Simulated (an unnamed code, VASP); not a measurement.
**Sb8H in VASP and in the unnamed code**

INCAR

```
SYSTEM = Sb8H
ALGO     = Normal         ! electronic algorithm
DIPOL    = 0.5 0.5 0.537
EDIFF    = 1E-7           ! SCF threshold, eV
ENCUT    = 520            ! plane-wave cutoff, eV
GGA      = PE             ! functional
GGA_COMPAT= .FALSE.      
IDIPOL   = 3            
ISIF     = 2              ! what is computed and relaxed
ISMEAR   = 0              ! smearing method
LASPH    = .TRUE.         ! aspherical terms in the spheres
LCHARG   = .FALSE.        ! write CHGCAR
LDIPOL   = .TRUE.       
LORBIT   = 11             ! projections on sites
LORBMOM  = .TRUE.       
LREAL    = .FALSE.        ! projectors in reciprocal space
LSORBIT  = .TRUE.         ! spin-orbit coupling
LWAVE    = .FALSE.        ! write WAVECAR
MAGMOM   = 0 0 0 0 0 0 0 0 0 0 0 0 0 0 0 0 0 0 0 0 0 0 0 0 0 0 0 ! initial moments
NBANDS   = 60             ! bands
NELM     = 150            ! most SCF steps
PREC     = Accurate       ! precision mode
SIGMA    = 0.05           ! smearing width, eV
```

File KPOINTS:

```
k-points
0
G
  10 10 1
  0 0 0
```

POSCAR

```
Sb8H
1.0
    4.3084000000      0.0000000000      0.0000000000
   -2.1542000000      3.7311838497      0.0000000000
    0.0000000000      0.0000000000     28.7832128000
Sb H
8 1
Direct
    0.6666666667      0.3333333333      0.2779397858
    0.0000000000      0.0000000000      0.3303735711
    0.3333333333      0.6666666667      0.4144421113
    0.6666666667      0.3333333333      0.4689904429
    0.0000000000      0.0000000000      0.5496286674
    0.3333333333      0.6666666667      0.6053553964
    0.6666666667      0.3333333333      0.6826272674
    0.0000000000      0.0000000000      0.7396760541
    0.3333333333      0.6666666667      0.7598234557
```

Input for the unnamed code:

```yaml
crystal:
  lattice:
    - [4.3084, 0.0, 0.0]
    - [-2.1542, 3.7311838497, 0.0]
    - [0.0, 0.0, 28.7832128]
  atoms:
    - { symbol: Sb, position: [0.6666666667, 0.3333333333, 0.2779397858] }
    - { symbol: Sb, position: [0.0, 0.0, 0.3303735711] }
    - { symbol: Sb, position: [0.3333333333, 0.6666666667, 0.4144421113] }
    - { symbol: Sb, position: [0.6666666667, 0.3333333333, 0.4689904429] }
    - { symbol: Sb, position: [0.0, 0.0, 0.5496286674] }
    - { symbol: Sb, position: [0.3333333333, 0.6666666667, 0.6053553964] }
    - { symbol: Sb, position: [0.6666666667, 0.3333333333, 0.6826272674] }
    - { symbol: Sb, position: [0.0, 0.0, 0.7396760541] }
    - { symbol: H, position: [0.3333333333, 0.6666666667, 0.7598234557] }
scf:
  occupations: { method: gaussian, width: 0.05 }
output: {}
hamiltonian:
  xc: pbe
  pseudopotentials: { kind: paw_fr }
kpoints:
  mp_grid: { grid: [10, 10, 1] }
efield:
  axis: 3
  dipole_correction: true
magnetization:
  spin_orbit: true
  noncollinear: true
```

Alike in both runs: task single point; functional PBE; k mesh 10 × 10 × 1; occupations gaussian, width 0.05 eV; non-collinear spin, spin-orbit coupling.

```csv
,VASP,unnamed code
version,VASP 6.6.1,unnamed code
potentials or method,"VASP PAW PBE potentials, release 64 (Sb, H)","plane waves, PAW"
plane-wave cutoff (eV),520,420
valence electrons in the cell,41,121
```

|  | VASP | unnamed code | unnamed code less VASP |
| --- | --- | --- | --- |
| net moment per atom (μB) | 0.00 | 0.00 | 0.000 |

The two sets of potentials don't hold the same shells in valence.

How long it took:

|  | VASP | unnamed code |
| --- | --- | --- |
| wall time | not given | 93 s |
| run on | 1 core | 8 threads |
| processor | Intel Xeon Platinum 8375C (Ice Lake) | Arm Neoverse N1 |
| launch command | `mpirun -np 1 vasp_ncl > vasp.out` | `dft run input.yaml --threads 8 --pin off --max-ram 12288MiB --backend cpu --events-out ev --progress --plain --runs-dir out` |

Each run was timed once on a shared host, so it is rough. A run may also have computed things that aren't shown. The unnamed code was a development build. These times show the scale of the cost.
